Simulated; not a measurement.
## Structures of PtW2: which is lowest?

Plane-wave DFT with scalar-relativistic PAW potentials, cutoff 420 eV, Γ-centred meshes chosen by cell and gap, Gaussian smearing with energies taken to zero width. Every cell was relaxed (cell and atoms) in a run of its own, within the symmetry of its start. Functional: PBE.

Relaxed structures (starts from databases or built by putting these elements on another compound's sites):
A. Fd-3m, 6 atoms in the computed cell, a = 7.377 Å; sites (symmetry × multiplicity) Pt -43m × 8, W .-3m × 16; start: built
B. P6/mmm, 3 atoms in the computed cell, a = 4.546 Å, c = 2.708 Å; sites (symmetry × multiplicity) Pt 6/mmm × 1, W -6m2 × 2; start: built
C. R-3m, 3 atoms in the computed cell, a = 2.802 Å, c = 21.118 Å; sites (symmetry × multiplicity) Pt -3m × 3, W 3m × 6; start: built

Q: Rank them by energy. Could pressure change the order?

A:
| structure | group | E − E(lowest) (meV/atom) | V (Å³/atom) | gap on mesh (eV) |
| --- | --- | --- | --- | --- |
| C | R-3m | 0.0 | 15.95 | 0.00 |
| B | P6/mmm | 172 | 16.15 | 0.00 |
| A | Fd-3m | 294 | 16.73 | 0.00 |

C is lowest, 172 meV/atom under B. The lowest is also the densest of these, so pressure wouldn't bring one of the others in at first order. Other structures may lie lower than all of these, and vibrations aren't counted.

Spin-orbit coupling is left out, which matters for the bands of heavy elements.

Time and hardware: 3 timed runs behind this (PBE cell relaxation; inputs of 3 to 6 atoms) needed 26 s to 3 min of wall time each, on one thread of Intel Xeon 6975P-C (Granite Rapids). Launch command: `dft run input.yaml --threads 1 --pin off --max-ram 2560MiB --backend cpu --events-out ev --progress --plain --runs-dir out`. The hosts were shared, so the times are rough. The program was a development build.
